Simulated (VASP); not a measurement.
# Pd (Fmmm) in VASP: a series of runs, part 2 of 2

VASP 6.6.1. The steps go on from the part before.

### Step 3. Single point, PBE

This run uses another cell than the first one: it holds 4 atoms, not 2.

INCAR

```
PREC = Accurate ; ENCUT = 520
EDIFF = 1E-6 ; ISMEAR = 0
SIGMA = 0.1 ; LREAL = False
LASPH = True ; NELM = 80
ALGO = Normal ; ISIF = 2
LWAVE = False ; LCHARG = True
GGA = PE ; LELF = True
LVHAR = True ; NBANDS = 28
```

KPOINTS

```
regular mesh
0
Gamma
  6 6 4
```

POSCAR

```
Pd
1.0
    1.3784923732     -4.9673217121      0.0000000000
    1.3784923732      4.9673217121      0.0000000000
    0.0000000000      0.0000000000      4.6779741534
Pd
4
Direct
    0.1310323453      0.8689676547      0.9999807848
    0.6310323453      0.3689676547      0.5000192152
    0.8689676547      0.1310323453      0.0000192152
    0.3689676547      0.6310323453      0.4999807848
```

Potentials or basis: VASP PAW PBE potentials, release 64 (Pd).

On the command line:

```bash
cat potpaw_PBE.64/Pd/POTCAR > POTCAR
mpirun -np 1 vasp_std > vasp.out
```

OUTCAR:

```text
PREC = Accurate
   ENCUT = 520
   EDIFF = 1E-6
   ISMEAR = 0
   LREAL = False
   LASPH = True
   NELM = 80
   ISIF = 2
   GGA = PE

 ion  position               nearest neighbor table
   1  0.131  0.869  1.000-   3 2.60   2 2.71   2 2.71   2 2.72   2 2.72   3 2.74   3 2.74   4 3.33
                             4 3.33
   2  0.631  0.369  0.500-   4 2.60   1 2.71   1 2.71   1 2.72   1 2.72   4 2.74   4 2.74   3 3.33
                             3 3.33
   3  0.869  0.131  0.000-   1 2.60   4 2.71   4 2.71   4 2.72   4 2.72   1 2.74   1 2.74   2 3.33
                             2 3.33
   4  0.369  0.631  0.500-   2 2.60   3 2.71   3 2.71   3 2.72   3 2.72   2 2.74   2 2.74   1 3.33
                             1 3.33

  LATTYP: Found a base centered orthorhombic cell.
 ALAT       =     2.7569847464
 B/A-ratio  =     3.6034451903
 C/A-ratio  =     1.6967718663

  Lattice vectors:

 A1 = (   1.3784923732,  -4.9673217121,   0.0000000000)
 A2 = (   1.3784923732,   4.9673217121,   0.0000000000)
 A3 = (   0.0000000000,   0.0000000000,   4.6779741534)

Analysis of symmetry for initial positions (statically):
=====================================================================
[... 181 lines left out ...]

 val. band max:        8.5770949166   @ k =   0.5000   0.0000   0.0000
 cond. band min:       8.5985573019   @ k =   0.5000   0.0000   0.2500
 fundamental gap:      0.0214623853
 Fermi energy:         8.5946086825

 k-point     1 :       0.0000    0.0000    0.0000
  band No.  band energies     occupation
      1       1.9621      2.00000
      2       3.6686      2.00000
      3       3.6730      2.00000
      4       3.8918      2.00000
      5       4.0047      2.00000
      6       4.5201      2.00000
[... 733 lines left out ...]
     27      19.5282      0.00000
     28      20.0465      0.00000

 [... further k-points ...]

------------------------ aborting loop because EDIFF is reached ----------------------------------------

  FORCE on cell =-STRESS in cart. coord.  units (eV):
  Direction    XX          YY          ZZ          XY          YZ          ZX
  --------------------------------------------------------------------------------------
  -------------------------------------------------------------------------------------
  Total       -0.1212257     -0.1514458     -0.0750314      0.0000000      0.0000000      0.0000000
  in kB       -3.0317331     -3.7875050     -1.8764603      0.0000000      0.0000000      0.0000000
  external PRESSURE =      -2.8985661 kB  Pullay stress =       0.0000000 kB

 VOLUME and BASIS-vectors are now :
 -----------------------------------------------------------------------------
  energy-cutoff  :      520.00
  volume of cell :       64.06
      direct lattice vectors                 reciprocal lattice vectors
     1.378492373 -4.967321712  0.000000000     0.362715101 -0.100657865  0.000000000
     1.378492373  4.967321712  0.000000000     0.362715101  0.100657865  0.000000000
     0.000000000  0.000000000  4.677974153     0.000000000  0.000000000  0.213767748

 POSITION                                       TOTAL-FORCE (eV/Angst)
 -----------------------------------------------------------------------------------
      1.37849      3.66556      4.67788         0.000000      0.002315      0.001568
      1.37849     -1.30176      2.33908         0.000000      0.002315     -0.001568
      1.37849     -3.66556      0.00009         0.000000     -0.002315     -0.001568
      1.37849      1.30176      2.33890         0.000000     -0.002315      0.001568
 -----------------------------------------------------------------------------------
    total drift:                               -0.000000     -0.000000      0.000000

  FREE ENERGIE OF THE ION-ELECTRON SYSTEM (eV)
  ---------------------------------------------------
  free  energy   TOTEN  =       -20.3023106837 eV

  energy  without entropy=      -20.2682021265  energy(sigma->0) =      -20.28525641
```

OSZICAR:

```text
N       E                     dE             d eps       ncg     rms          rms(c)
DAV:   1     0.252051094777E+03    0.25205E+03   -0.20501E+04  2184   0.140E+03
DAV:   2    -0.148189307695E+02   -0.26687E+03   -0.25378E+03  2300   0.314E+02
DAV:   3    -0.212943141629E+02   -0.64754E+01   -0.63715E+01  2408   0.525E+01
DAV:   4    -0.213443954309E+02   -0.50081E-01   -0.50064E-01  2400   0.444E+00
DAV:   5    -0.213452541574E+02   -0.85873E-03   -0.85872E-03  2392   0.657E-01    0.129E+01
DAV:   6    -0.203441086401E+02    0.10011E+01   -0.30610E+00  2300   0.132E+01    0.633E+00
DAV:   7    -0.203125565744E+02    0.31552E-01   -0.30271E-02  2360   0.102E+00    0.326E+00
DAV:   8    -0.203022749890E+02    0.10282E-01   -0.35144E-03  2320   0.367E-01    0.483E-02
DAV:   9    -0.203022955032E+02   -0.20514E-04   -0.90027E-05  2416   0.560E-02    0.260E-02
DAV:  10    -0.203023118665E+02   -0.16363E-04   -0.13760E-05  2352   0.251E-02    0.850E-03
DAV:  11    -0.203023105483E+02    0.13182E-05   -0.76380E-07  1388   0.626E-03    0.219E-03
DAV:  12    -0.203023106837E+02   -0.13547E-06   -0.12363E-07  1240   0.255E-03
   1 F= -.20302311E+02 E0= -.20285256E+02  d E =-.341086E-01
```

stdout:

```text
POSCAR found type information on POSCAR Pd
 POSCAR found :  1 types and       4 ions
 scaLAPACK will be used
 LDA part: xc-table for (Slater+PW92), standard interpolation
 POSCAR, INCAR and KPOINTS ok, starting setup
 FFT: planning ... GRIDC
 FFT: planning ... GRID_SOFT
 FFT: planning ... GRID
 WAVECAR not read
 entering main loop
```

It took 60 s on 1 thread of Intel Xeon Platinum 8488C (Sapphire Rapids), shared host; peak memory 0.24 GiB.

Results:

| Quantity | Value |
| --- | --- |
| Free energy | -20.3023 eV |
| Pressure | -0.3 GPa |
| Band gap on the k mesh | none (metal or under the smearing width) |

Forces in eV/Å, atoms in the order of the input:
```
Pd   0.000  0.002  0.002
Pd   0.000  0.002 -0.002
Pd   0.000 -0.002 -0.002
Pd   0.000 -0.002  0.002
```

Stress tensor (GPa, compression positive):
```
-0.30  0.00  0.00
 0.00 -0.38  0.00
 0.00  0.00 -0.19
```

Levels at points of the mesh, in eV from the Fermi level:
```tsv
k point	band 16	band 17	band 18	band 19	band 20	band 21	band 22	band 23	band 24	band 25
(0.00, 0.00, 0.00)	-1.23	-0.71	-0.25	0.19	0.26	0.35	0.53	0.96	5.34	6.42
(0.50, 0.00, 0.00)	-1.39	-1.06	-1.06	-0.02	-0.02	2.58	2.58	5.37	5.37	9.22
(0.50, 0.50, 0.00)	-1.24	-0.98	-0.61	-0.24	0.08	0.13	0.33	3.87	4.47	6.47
(0.00, 0.00, 0.50)	-1.34	-1.30	-1.30	-0.92	-0.92	-0.86	-0.86	4.06	4.06	5.66
(0.50, 0.00, 0.50)	-0.66	0.14	0.14	0.20	0.20	2.41	2.41	4.19	4.19	6.21
(0.50, 0.50, 0.50)	-1.54	-1.15	-1.15	-0.38	-0.38	-0.33	-0.33	-0.08	-0.08	12.70
```

Caveat: the k mesh is coarse (spacing up to 0.39 Å⁻¹), so the values aren't converged.

### Step 4. Single point, PBE

This run uses another cell than the first one: it holds 4 atoms, not 2.

INCAR

```
SYSTEM = Pd
ALGO     = Fast           ! electronic algorithm
EDIFF    = 1E-6           ! SCF threshold, eV
ENCUT    = 520            ! plane-wave cutoff, eV
GGA      = PE             ! functional
ISIF     = 2              ! what is computed and relaxed
ISMEAR   = 0              ! smearing method
LASPH    = .True.         ! aspherical terms in the spheres
LCHARG   = .True.         ! write CHGCAR
LELF     = .True.         ! ELF
LREAL    = .False.        ! projectors in reciprocal space
LVHAR    = .True.       
LWAVE    = .False.        ! write WAVECAR
NBANDS   = 28             ! bands
NELM     = 80             ! most SCF steps
PREC     = Accurate       ! precision mode
SIGMA    = 0.1            ! smearing width, eV
```

KPOINTS

```
k-points
0
Gamma
  6 6 4
  0 0 0
```

POSCAR

```
Pd
1.0
    1.5527781304     -4.9257312295      0.0000000000
    1.5527781304      4.9257312295      0.0000000000
    0.0000000000      0.0000000000      4.1094671971
Pd
4
Direct
    0.0980000000      0.9020000000      0.9100000000
    0.5980000000      0.4020000000      0.5900000000
    0.9020000000      0.0980000000      0.0900000000
    0.4020000000      0.5980000000      0.4100000000
```

On the command line:

```bash
cat potpaw_PBE.64/Pd/POTCAR > POTCAR
mpirun -np 1 vasp_std > vasp.out
```

Wall time 69 s (1 thread of Intel Xeon Platinum 8488C (Sapphire Rapids), shared host); peak memory 0.23 GiB.

Results (log left out):

- Free energy: -5.9637 eV
- Pressure: 111.0 GPa
- Largest force: 15.544 eV/Å
- Band gap on the k mesh: none (metal or under the smearing width)

Forces in eV/Å, atoms in the order of the input:
```
Pd    0.000  -9.891  11.990
Pd    0.000  -9.891 -11.990
Pd    0.000   9.891 -11.990
Pd    0.000   9.891  11.990
```

Stress tensor (GPa, compression positive):
```
139.87   0.00   0.00
  0.00  83.94   0.00
  0.00   0.00 109.25
```

Levels at points of the mesh, in eV from the Fermi level:
```
           k point  band 18  band 19  band 20  band 21  band 22  band 23
(0.00, 0.00, 0.00)    -0.65     0.04     0.37     0.66     0.99     2.78
(0.50, 0.00, 0.00)    -1.10    -0.40    -0.40     0.10     0.10     3.79
(0.50, 0.50, 0.00)    -0.59    -0.38     0.50     0.55     0.98     6.24
(0.00, 0.00, 0.50)    -1.45    -0.15    -0.15    -0.12    -0.12     3.76
(0.50, 0.00, 0.50)    -0.52    -0.20    -0.20     0.86     0.86     3.98
(0.50, 0.50, 0.50)    -1.21    -0.29    -0.29    -0.16    -0.16     0.60
```

Caveat: the k mesh is coarse (spacing up to 0.38 Å⁻¹), so the values aren't converged; the pressure on the cell as given is tens of GPa; forces of over 1 eV/Å show positions far from the minimum, so gaps and moduli don't describe the material at rest.

### Step 5. Single point, PBE

This run uses another cell than the first one, of 16.71 Å³/atom, 1.041 times its volume.

INCAR

```
PREC     = Accurate       # precision mode
ENCUT    = 520            # plane-wave cutoff, eV
EDIFF    = 1E-6           # SCF threshold, eV
ISMEAR   = 0              # smearing method
SIGMA    = 0.1            # smearing width, eV
LREAL    = False          # projectors in reciprocal space
LASPH    = True           # aspherical terms in the spheres
NELM     = 100            # most SCF steps
ALGO     = Fast           # electronic algorithm
ISIF     = 2              # what is computed and relaxed
LWAVE    = False          # write WAVECAR
LCHARG   = True           # write CHGCAR
GGA      = PE             # functional
LELF     = True           # ELF
LVHAR    = True         
NBANDS   = 17             # bands
```

KPOINTS

```
Automatic mesh
0
Gamma
  28 28 28
```

POSCAR

```
Pd
1.0
   -1.3415359567      1.3415359567      4.6427060500
    1.3415359567     -1.3415359567      4.6427060500
    1.3415359567      1.3415359567     -4.6427060500
Pd
2
Direct
    0.1388680970      0.1388680970      0.0000000000
    0.8611319030      0.8611319030      0.0000000000
```

On the command line:

```bash
cat potpaw_PBE.64/Pd/POTCAR > POTCAR
mpirun -np 1 vasp_std > vasp.out
```

Wall time 13 min (1 thread of Intel Xeon 6975P-C (Granite Rapids), shared host); peak memory 0.9 GiB.

The run converged. Its results:

| Quantity | Value |
| --- | --- |
| Free energy | -9.9324 eV |
| Pressure | -0.3 GPa |
| Largest force | 0.009 eV/Å |
| Band gap on the k mesh | none (metal or under the smearing width) |

Forces on the atoms (eV/Å):
```
Pd   0.000  0.000 -0.009
Pd   0.000  0.000  0.009
```

Levels at points of the mesh, in eV from the Fermi level:
| k point | band 6 | band 7 | band 8 | band 9 | band 10 | band 11 | band 12 | band 13 | band 14 | band 15 |
| --- | --- | --- | --- | --- | --- | --- | --- | --- | --- | --- |
| (0.00, 0.00, 0.00) | -1.42 | -1.42 | -0.87 | -0.87 | -0.50 | -0.01 | 1.48 | 6.38 | 17.59 | 17.59 |
| (0.50, 0.00, 0.00) | -1.86 | -1.55 | -1.09 | -0.82 | -0.26 | 1.94 | 3.44 | 4.48 | 9.14 | 12.90 |
| (0.50, 0.50, 0.00) | -2.12 | -0.59 | 0.18 | 0.70 | 0.76 | 4.59 | 7.56 | 8.95 | 10.44 | 11.39 |
| (0.50, 0.50, 0.50) | -2.15 | -2.15 | -1.28 | -0.42 | -0.09 | 0.09 | 0.09 | 12.01 | 14.95 | 14.95 |

### Step 6. Single point, PBE

This run uses another cell than the first one: it holds 4 atoms, not 2.

INCAR

```
PREC = Accurate
ENCUT = 520
EDIFF = 1E-6
ISMEAR = 0
SIGMA = 0.1
LREAL = F
LASPH = T
NELM = 100
ALGO = Fast
ISIF = 2
LWAVE = F
LCHARG = F
GGA = PE
NBANDS = 28
```

KPOINTS

```
regular mesh
0
Gamma
  6 6 4
```

POSCAR

```
Pd
1.0
    1.9069525761     -4.6457111162      0.0000000000
    1.9069525761      4.6457111162      0.0000000000
    0.0000000000      0.0000000000      3.7719697191
Pd
4
Direct
    0.1387862042      0.8612137958      0.0000075349
    0.6387862042      0.3612137958      0.4999924651
    0.8612137958      0.1387862042      0.9999924651
    0.3612137958      0.6387862042      0.5000075349
```

Potentials or basis: VASP PAW PBE potentials, release 64 (Pd).

On the command line:

```bash
cat potpaw_PBE.64/Pd/POTCAR > POTCAR
mpirun -np 1 vasp_std > vasp.out
```

It took 29 s on 1 thread of Intel Xeon 6975P-C (Granite Rapids), shared host; peak memory 0.22 GiB.

The run converged. Its results:

```
Free energy            : -19.8821 eV
Pressure               : -0.3 GPa
Largest force          : 0.005 eV/Å
Band gap on the k mesh : none (metal or under the smearing width)
```

Forces in eV/Å, atoms in the order of the input:
```
Pd   0.000  0.005  0.000
Pd   0.000  0.005  0.000
Pd   0.000 -0.005  0.000
Pd   0.000 -0.005  0.000
```

Stress tensor (GPa, compression positive):
```
-0.24  0.00  0.00
 0.00 -0.31  0.00
 0.00  0.00 -0.21
```

Levels at points of the mesh, in eV from the Fermi level:
| k point | band 17 | band 18 | band 19 | band 20 | band 21 | band 22 | band 23 | band 24 |
| --- | --- | --- | --- | --- | --- | --- | --- | --- |
| (0.00, 0.00, 0.00) | -0.51 | -0.02 | 0.16 | 0.69 | 0.76 | 1.45 | 4.70 | 6.35 |
| (0.50, 0.00, 0.00) | -1.16 | -1.16 | -0.62 | -0.62 | -0.12 | -0.12 | 3.60 | 3.60 |
| (0.50, 0.50, 0.00) | -0.11 | 0.07 | 0.09 | 0.18 | 0.70 | 0.75 | 4.47 | 7.66 |
| (0.00, 0.00, 0.50) | -1.16 | -1.16 | -1.09 | -1.09 | -0.86 | -0.86 | 6.71 | 6.71 |
| (0.50, 0.00, 0.50) | -0.83 | -0.83 | -0.27 | -0.27 | 1.93 | 1.93 | 3.42 | 3.42 |
| (0.50, 0.50, 0.50) | -0.99 | -0.99 | -0.22 | -0.22 | 1.19 | 1.19 | 1.40 | 1.40 |

Caveat: the k mesh is coarse (spacing up to 0.42 Å⁻¹), so the values aren't converged.

### Step 7. Overview

```csv
cell,k mesh,mesh quality,gap on the mesh (eV),pressure (GPa),largest force (eV/Å)
"Fmmm, 16.05 Å³/atom",24 × 24 × 24,not flagged,none,-0.3,0.01
"Fmmm, 16.02 Å³/atom",6 × 6 × 4,coarse,none,-0.3,-
"Cmce, 15.72 Å³/atom",6 × 6 × 4,coarse,none,111.0,15.54
"I4/mmm, 16.71 Å³/atom",28 × 28 × 28,not flagged,none,-0.3,0.01
"Fmmm, 16.71 Å³/atom",6 × 6 × 4,coarse,none,-0.3,-
```

Alike in all rows: task single point; level PBE; potentials or basis VASP PAW PBE potentials, release 64 (Pd); no spin polarisation; cutoff (eV) 520; smearing gaussian 0.1 eV.

Caveats: some runs use coarse meshes; the pressure on the cell as given is tens of GPa (some runs); forces of over 1 eV/Å show positions far from the minimum, so gaps and moduli don't describe the material at rest (some runs).

Absolute energies hang on the potentials; compare differences alone.
